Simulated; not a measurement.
# Relaxing lutetium (A15)

All numbers below come from DFT, revPBE, plane waves (420 eV) with PAW, scalar-relativistic. The PAW files were generated under PBE, with cores re-solved for the functional.

k-point mesh 4×4×4, Fermi-Dirac smearing 0.1 eV, no spin polarisation. Cell and atoms relax.

Starting structure:

```yaml
crystal:
  lattice:
    - [6.1794938392, 0.0, 0.0]
    - [0.0, 6.1794938392, 0.0]
    - [0.0, 0.0, 6.1794938392]
  atoms:
    - { symbol: Lu, position: [0.0, 0.0, 0.0] }
    - { symbol: Lu, position: [0.5, 0.5, 0.5] }
    - { symbol: Lu, position: [0.25, 0.0, 0.5] }
    - { symbol: Lu, position: [0.75, 0.0, 0.5] }
    - { symbol: Lu, position: [0.5, 0.25, 0.0] }
    - { symbol: Lu, position: [0.5, 0.75, 0.0] }
    - { symbol: Lu, position: [0.0, 0.5, 0.25] }
    - { symbol: Lu, position: [0.0, 0.5, 0.75] }
hamiltonian:
  xc: revpbe
  pseudopotentials:
    kind: paw
    paw:
      Lu: "pseudopotentials/Lu.paw"
basis:
  ecutwfc: 420
  fft_grid_basis: typed
kpoints:
  mp_grid: { grid: [4, 4, 4], shift: [0, 0, 0] }
magnetization:
  spin_polarized: false
scf:
  occupations: { method: fermi_dirac, width: 0.1 }
relax:
  max_steps: 60
  f_tol: 0.01
  cell: {}
output:
  write_density: true
  write_potential: true
  elf: true
  volumetric_format: npy
```

What cell does the relaxation end in?

Pm-3n with a = 6.336 Å; 31.80 Å³ per atom against 29.50 at the start (7.8 %).

How much energy does the relaxation gain?

22.0 meV per atom.

Path of the relaxation (the plane waves are chosen anew near the end, which can shift the energy a little):

| step | E − E(final) (meV/atom) | V (Å³/atom) | P (GPa) | max force (eV/Å) |
| --- | --- | --- | --- | --- |
| 0 | 21.96 | 29.496 | 3.22 | 0.000 |
| 1 | 1.59 | 32.242 | -0.56 | 0.000 |
| 2 | 0.66 | 31.802 | -0.04 | 0.000 |
| 3 | 0.00 | 31.802 | -0.02 | 0.000 |

Run time: the revPBE relaxation behind this (8 atoms in its input) took 56 s of wall time on 4 threads of Arm Neoverse N1, with a peak memory of 0.95 GiB. Command: `dft run input.yaml --threads 4 --pin off --max-ram 8192MiB --backend cpu --events-out ev --progress --plain --runs-dir out`. The host was shared, and the program was a development build.
